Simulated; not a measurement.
Free-standing sheet of GdGe2, relaxed with PBE+U+D3(BJ):

```
Gd Ge
1.0
     3.94491    0.00000    0.00000
    -1.97246    3.41639    0.00000
     0.00000    0.00000   30.00000
Gd Ge
1 2
Cartesian
  0.0000 0.0000 17.2148
  0.0000 2.2776 15.4729
  1.9725 1.1388 14.3123
```

All runs: unnamed code, plane waves and PAW. First level: PBE+U+D3(BJ), scalar-relativistic. Plane waves to 420 eV, a k mesh through Γ of 12×12×1 on the computed 3-atom cell and Gaussian smearing (0.01 eV); U_eff Gd 6.00 eV on the f shells (Löwdin-orthogonalised atomic orbitals); collinear spin with starting moments 8.0 0.0 0.0 μB. The sheet is isolated along c (Coulomb cut-off).

```
Band gap on the sampled k points                  : 0.17 eV
Least direct gap                                  : 0.38 eV
Ionisation potential from the Kohn-Sham band edge : 3.43 eV (top face), 4.29 eV (bottom face)
Electron affinity from the Kohn-Sham band edge    : 3.26 eV (top face), 4.13 eV (bottom face)
Moment                                            : 8.00 μB per cell
```

Q: What does PBE+U+D3(BJ) with spin-orbit coupling give at the same atoms (12×12×1 mesh, 420 eV, moments along c)?

A: Band gap on the sampled k points 0.18 eV; least direct gap 0.38 eV; ionisation potential from the Kohn-Sham band edge 3.44 eV (top face), 4.30 eV (bottom face); electron affinity from the Kohn-Sham band edge 3.26 eV (top face), 4.13 eV (bottom face).

The easy axis wasn't searched, and levels with spin-orbit coupling depend on the moments' direction.

The sheet is a generated trial structure of the MX2ene type, which may not exist. Gaps are read on the k points sampled, so a band crossing between them can be missed.

Wall time of the runs with 3 atoms in the input: PBE+U+D3(BJ) single point, 1.9 min; PBE+U+D3(BJ) single point with spin-orbit coupling, 6.1 min. They ran on 4 threads of Arm Neoverse V1. Launch command: `dft run input.yaml --threads 4 --pin off --max-ram 10240MiB --backend cpu --events-out ev --progress --plain --runs-dir out`. Each time covers all that its run computed. The hosts were shared, so the times are rough. The program was a development build.
